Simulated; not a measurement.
Formation energy of La₃In in the antiAuCu3 structure

Method: PBE with spin–orbit coupling; two-component spinors; PAW, 420 eV, Γ-centred 8×8×8 mesh, 0.05 eV Gaussian smearing; PAW files: the program's generated set soft_2.

The start was a prototype's sites filled with these elements; the Crystallography Open Database holds the compound in this structure.

Symmetry: Pm-3m, No. 221, cubic system. Conventional cell: a = 5.075 Å, b = 5.075 Å, c = 5.075 Å, α = 90.00°, β = 90.00°, γ = 90.00°. La (site symmetry 4/mmm) has 8 La at 3.59 Å and 4 In at 3.59 Å as nearest neighbours. In (site symmetry m-3m) is surrounded by 12 La at 3.59 Å. (Neighbours are counted to 15 % beyond the shortest distance.)

The elements were computed in their standard states with the same datasets, cutoff and functional. Absolute energies hang on the potentials; compare differences alone.

Energy of the relaxed cell (4 atoms, smearing extrapolated to zero): -24367.195 eV. Elements, in eV/atom: La -6255.409, In -5599.766.

Problem. What is the formation energy?

Solution. [-24367.195 − (3 × -6255.409 + 1 × -5599.766)] / 4 = -0.30 eV/atom, or -29 kJ per mole of atoms.

The value is for 0 K, without zero-point energy. A negative value shows stability against the elements alone, not against other compounds or structures.

Cost: the run behind this (4 atoms in its input, 2 SCF iterations) needed 3.1 min (wall time) on 4 threads of Arm Neoverse V1, with a peak memory of 1.8 GiB. The command was `dft run input.yaml --threads 4 --pin off --max-ram 7168MiB --backend cpu --events-out ev --progress --plain --runs-dir out`. The host was shared with other jobs. The program was a development build.
